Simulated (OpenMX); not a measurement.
# FGaClH in OpenMX: reference runs

Reference runs on FGaClH: the cell as given and a disturbed copy.

Everything below comes from runs of OpenMX 3.8.5. Logs are shortened: lines on timing, memory, paths and dates and some standing lists are left out, and cuts for length are marked.

## 1. The structure

The cell holds a molecule in a box, 4 atoms: a = 12.000 Å, b = 13.000 Å, c = 11.000 Å, α = 90.00°, β = 90.00°, γ = 90.00°.

## 2. Single point, PBE

Contents of GaHClF.dat:

```
System.CurrrentDirectory             ./
System.Name                          GaHClF
DATA.PATH                            ./DFT_DATA13
level.of.stdout                      1
level.of.fileout                     0
Species.Number                       4
<Definition.of.Atomic.Species
  F   F6.0-s2p2d1            F_PBE13
  Ga  Ga7.0-s3p2d2           Ga_PBE13
  Cl  Cl7.0-s2p2d1f1         Cl_PBE13
  H   H6.0-s2p1              H_PBE13
Definition.of.Atomic.Species>

Atoms.Number                         4
Atoms.SpeciesAndCoordinates.Unit     FRAC
<Atoms.SpeciesAndCoordinates
    1  F     0.3863750000    0.5137346200    0.5376500000   3.500  3.500
    2  Ga    0.5289583300    0.5209038500    0.5080772700   6.500  6.500
    3  Cl    0.6157916700    0.3830192300    0.5490500000   3.500  3.500
    4  H     0.5812750000    0.6202115400    0.4571318200   0.500  0.500
Atoms.SpeciesAndCoordinates>

Atoms.UnitVectors.Unit               Ang
<Atoms.UnitVectors
    12.0000000000    0.0000000000    0.0000000000
     0.0000000000   13.0000000000    0.0000000000
     0.0000000000    0.0000000000   11.0000000000
Atoms.UnitVectors>

scf.XcType                           GGA-PBE
scf.SpinPolarization                 off
scf.ElectronicTemperature            580.226
scf.energycutoff                     420.0
scf.maxIter                          100
scf.EigenvalueSolver                 band
scf.Kgrid                            1 1 1
scf.Mixing.Type                      rmm-diisk
scf.Init.Mixing.Weight               0.05
scf.Min.Mixing.Weight                0.001
scf.Max.Mixing.Weight                0.3
scf.Mixing.History                   25
scf.Mixing.StartPulay                8
scf.criterion                        1.0e-8
MD.Type                              nomd
```

Potentials or basis: OpenMX 2013 PBE set, F6.0-s2p2d1, Ga7.0-s3p2d2, Cl7.0-s2p2d1f1, H6.0-s2p1, grid cutoff 420 Ry.

Run with:

```bash
$ openmx GaHClF.dat -nt 1 > GaHClF.std
```

GaHClF.out:

```text
Required cutoff energy (Ryd) for 3D-grids = 420.0000
      Used cutoff energy (Ryd) for 3D-grids = 414.7384, 418.6541, 416.2787
  Num. of grids of a-, b-, and c-axes = 147, 160, 135

  Num.Grid1.   147
  Num.Grid2.   160
  Num.Grid3.   135

  Cell_Volume =  11580.139491670721 (Bohr^3)
  GridVol     =      0.003647058293 (Bohr^3)
  Cell vectors (bohr) of the grid cell (gtv)
    gtv_a =  0.154263346006,  0.000000000000,  0.000000000000
    gtv_b =  0.000000000000,  0.153540236572,  0.000000000000
    gtv_c =  0.000000000000,  0.000000000000,  0.153977673143
    |gtv_a| =  0.154263346006
    |gtv_b| =  0.153540236572
    |gtv_c| =  0.153977673143

***********************************************************

***********************************************************
                  SCF history at MD= 1
***********************************************************

   SCF=   1  NormRD=  1.000000000000  Uele= -16.426727568210
   SCF=   2  NormRD=  2.071596058903  Uele= -16.392794745528
   SCF=   3  NormRD=  2.028792907068  Uele= -16.386281142869
   SCF=   4  NormRD=  1.061949645079  Uele= -16.238328952338
   SCF=   5  NormRD=  0.633800254732  Uele= -16.213391331624
   SCF=   6  NormRD=  0.442252438714  Uele= -16.255835738263
   SCF=   7  NormRD=  0.307553233230  Uele= -16.284495037085
   SCF=   8  NormRD=  0.215776280265  Uele= -16.298046685399
   SCF=   9  NormRD=  0.020894452910  Uele= -16.297068205718
   SCF=  10  NormRD=  0.011973582568  Uele= -16.299491031420
   SCF=  11  NormRD=  0.004569242140  Uele= -16.295157125977
   SCF=  12  NormRD=  0.002339509387  Uele= -16.295238398809
   SCF=  13  NormRD=  0.000149518690  Uele= -16.295382259904
   SCF=  14  NormRD=  0.000094668836  Uele= -16.295355831120
   SCF=  15  NormRD=  0.000009130545  Uele= -16.295348746254
   SCF=  16  NormRD=  0.000002249124  Uele= -16.295352706474
   SCF=  17  NormRD=  0.000000253650  Uele= -16.295351984593
   SCF=  18  NormRD=  0.000000081694  Uele= -16.295351901290
   SCF=  19  NormRD=  0.000000018102  Uele= -16.295351909251

***********************************************************
        Total energy (Hartree) at MD = 1
***********************************************************

  Uele.        -16.295351909251

  Ukin.        110.511565933906
  UH0.        -166.317006245294
  UH1.           0.051432208581
  Una.         -39.324905272170
  Unl.         -62.859171486917
  Uxc0.        -12.299313203932
[... 115 lines left out ...]

  Decomposed Mulliken populations

    1    F          Up spin      Down spin     Sum           Diff
            multiple
  s           0    0.979175537  0.979175537   1.958351073   0.000000000
   sum over m      0.979175537  0.979175537   1.958351073   0.000000000
  s           1    0.000771835  0.000771835   0.001543670   0.000000000
   sum over m      0.000771835  0.000771835   0.001543670   0.000000000
   sum over m+mul  0.979947371  0.979947371   1.959894743   0.000000000
  px          0    0.887237613  0.887237613   1.774475226   0.000000000
  py          0    0.964465239  0.964465239   1.928930479   0.000000000
  pz          0    0.945162596  0.945162596   1.890325192   0.000000000
   sum over m      2.796865449  2.796865449   5.593730897   0.000000000
  px          1    0.002459084  0.002459084   0.004918168   0.000000000
  py          1    0.000959502  0.000959502   0.001919003   0.000000000
  pz          1    0.001554213  0.001554213   0.003108425   0.000000000
   sum over m      0.004972798  0.004972798   0.009945597   0.000000000
   sum over m+mul  2.801838247  2.801838247   5.603676494   0.000000000
[... 48 lines left out ...]
  py          0    0.837730822  0.837730822   1.675461643   0.000000000
  pz          0    0.928155096  0.928155096   1.856310192   0.000000000
   sum over m      2.683896286  2.683896286   5.367792572   0.000000000
  px          1    0.000374555  0.000374555   0.000749110   0.000000000
  py          1    0.000795996  0.000795996   0.001591991   0.000000000
  pz          1    0.000001145  0.000001145   0.000002290   0.000000000
   sum over m      0.001171696  0.001171696   0.002343391   0.000000000
   sum over m+mul  2.685067982  2.685067982   5.370135963   0.000000000
  d3z^2-r^2   0    0.002935310  0.002935310   0.005870620   0.000000000
  dx^2-y^2    0    0.005304073  0.005304073   0.010608147   0.000000000
  dxy         0    0.008188345  0.008188345   0.016376691   0.000000000
  dxz         0    0.001470643  0.001470643   0.002941286   0.000000000
  dyz         0    0.003789172  0.003789172   0.007578345   0.000000000
   sum over m      0.021687544  0.021687544   0.043375088   0.000000000
   sum over m+mul  0.021687544  0.021687544   0.043375088   0.000000000
  f5z^2-3r^2  0    0.000322603  0.000322603   0.000645205   0.000000000
  f5xz^2-xr^2 0    0.000196020  0.000196020   0.000392041   0.000000000
  f5yz^2-yr^2 0    0.000492103  0.000492103   0.000984206   0.000000000
  fzx^2-zy^2  0    0.000228636  0.000228636   0.000457273   0.000000000
  fxyz        0    0.000591893  0.000591893   0.001183785   0.000000000
  fx^3-3*xy^2 0    0.001174046  0.001174046   0.002348093   0.000000000
  f3yx^2-y^3  0    0.000804082  0.000804082   0.001608164   0.000000000
   sum over m      0.003809383  0.003809383   0.007618767   0.000000000
   sum over m+mul  0.003809383  0.003809383   0.007618767   0.000000000

    4    H          Up spin      Down spin     Sum           Diff
            multiple
  s           0    0.505781027  0.505781027   1.011562054   0.000000000
   sum over m      0.505781027  0.505781027   1.011562054   0.000000000
  s           1   -0.010832142 -0.010832142  -0.021664284   0.000000000
   sum over m     -0.010832142 -0.010832142  -0.021664284   0.000000000
   sum over m+mul  0.494948885  0.494948885   0.989897771   0.000000000
  px          0   -0.001196648 -0.001196648  -0.002393296   0.000000000
  py          0    0.000826314  0.000826314   0.001652628   0.000000000
  pz          0    0.000452204  0.000452204   0.000904408   0.000000000
   sum over m      0.000081870  0.000081870   0.000163740   0.000000000
   sum over m+mul  0.000081870  0.000081870   0.000163740   0.000000000

***********************************************************
                    Dipole moment (Debye)
***********************************************************

 Absolute D        2.11439293

                      Dx                Dy                Dz
 Total              1.42030000        1.38500372       -0.73155321
 Core             834.19597893      853.53033331      775.04256530
 Electron        -832.77567894     -852.14532959     -775.77411851
 Back ground       -0.00000000       -0.00000000       -0.00000000

***********************************************************
       xyz-coordinates (Ang) and forces (Hartree/Bohr)
***********************************************************

<coordinates.forces
  4
    1     F     4.63650   6.67855   5.91415  -0.019278984996 -0.001276622199  0.003887895076
    2    Ga     6.34750   6.77175   5.58885   0.010978982728  0.005784156684 -0.004216351570
    3    Cl     7.38950   4.97925   6.03955   0.006263327181 -0.010630306753  0.002715995570
    4     H     6.97530   8.06275   5.02845   0.002423730788  0.005775801141 -0.002525886190
coordinates.forces>

***********************************************************
       Fractional coordinates of the final structure
***********************************************************

     1      F     0.38637500000000   0.51373462000000   0.53765000000000
     2     Ga     0.52895833000000   0.52090385000000   0.50807727000000
     3     Cl     0.61579167000000   0.38301923000000   0.54905000000000
     4      H     0.58127500000000   0.62021154000000   0.45713182000000
```

GaHClF.std:

```text
*******************************************************
 Welcome to OpenMX   Ver. 3.8.5
 Copyright (C), 2002-2014, T. Ozaki
 OpenMX comes with ABSOLUTELY NO WARRANTY.
 This is free software, and you are welcome to
 redistribute it under the constitution of the GNU-GPL.
*******************************************************
[... 230 lines left out ...]
  Uzs   =       0.000000000000
  Uzo   =       0.000000000000
  Uef   =       0.000000000000
  UvdW  =       0.000000000000
  Utot  =    -117.330375321117

*******************************************************
             MD or geometry opt. at MD = 1
*******************************************************

outputting data on grids to files...

The calculation was normally finished.
```

Run time: 100 s. Hardware: 1 thread of Intel Xeon Platinum 8259CL at 2.50GHz (Skylake/Cascade Lake), shared host; peak memory 3.8 GiB.

Results:

- Free energy: -3192.7222 eV
- Largest force: 1.013 eV/Å
- Gap between the frontier levels: 5.58 eV
- Mulliken charges: F -0.58; Ga +0.94; Cl -0.37; H +0.01 e

Forces in eV/Å, atoms in the order of the input:
```
F   -0.991 -0.066  0.200
Ga   0.565  0.297 -0.217
Cl   0.322 -0.547  0.140
H    0.125  0.297 -0.130
```

Levels at points of the mesh, in eV from the valence-band top:
```
           k point  band 10  band 11  band 12  band 13  band 14  band 15  band 16  band 17
(0.00, 0.00, 0.00)    -1.89    -1.44    -0.63    -0.29     0.00     5.58     6.04     8.43
```

Caveat: Mulliken charges move with the basis; the basis of atomic orbitals isn't converged, which shifts pressures, moduli and gaps.

## 3. Single point, PBE (atoms moved at random, drawn with an rms of 0.05 Å)

GaHClF.dat: that of step 2 with these lines changed.

```diff
@@ -16,6 +16,6 @@
 <Atoms.SpeciesAndCoordinates
-    1  F     0.3863750000    0.5137346200    0.5376500000   3.500  3.500
-    2  Ga    0.5289583300    0.5209038500    0.5080772700   6.500  6.500
-    3  Cl    0.6157916700    0.3830192300    0.5490500000   3.500  3.500
-    4  H     0.5812750000    0.6202115400    0.4571318200   0.500  0.500
+    1  F     0.3900710000    0.5154840000    0.5413530000   3.500  3.500
+    2  Ga    0.5259600000    0.5196540000    0.5078850000   6.500  6.500
+    3  Cl    0.6159740000    0.3862500000    0.5494060000   3.500  3.500
+    4  H     0.5827830000    0.6211230000    0.4607500000   0.500  0.500
 Atoms.SpeciesAndCoordinates>
```

Potentials or basis: OpenMX 2013 PBE set, F6.0-s2p2d1, Ga7.0-s3p2d2, Cl7.0-s2p2d1f1, H6.0-s2p1, grid cutoff 420 Ry.

Run with:

```bash
$ openmx GaHClF.dat -nt 1 > GaHClF.std
```

Wall time 94 s (1 thread of Intel Xeon Platinum 8259CL at 2.50GHz (Skylake/Cascade Lake), shared host); peak memory 3.8 GiB.

It converged, with:

```
Free energy                     : -3192.5378 eV
Largest force                   : 3.447 eV/Å
Gap between the frontier levels : 5.64 eV
Mulliken charges                : F -0.60; Ga +0.98; Cl -0.38; H +0.00 e
```

Forces on the atoms (eV/Å):
```
F   -3.372 -0.145  0.704
Ga   2.848  1.323 -0.895
Cl   0.609 -1.082  0.237
H   -0.105 -0.103 -0.038
```

Levels at points of the mesh, in eV from the valence-band top:
| k point | band 11 | band 12 | band 13 | band 14 | band 15 | band 16 |
| --- | --- | --- | --- | --- | --- | --- |
| (0.00, 0.00, 0.00) | -1.86 | -0.68 | -0.34 | 0.00 | 5.64 | 6.35 |

Caveat: Mulliken charges move with the basis; the basis of atomic orbitals isn't converged, which shifts pressures, moduli and gaps.
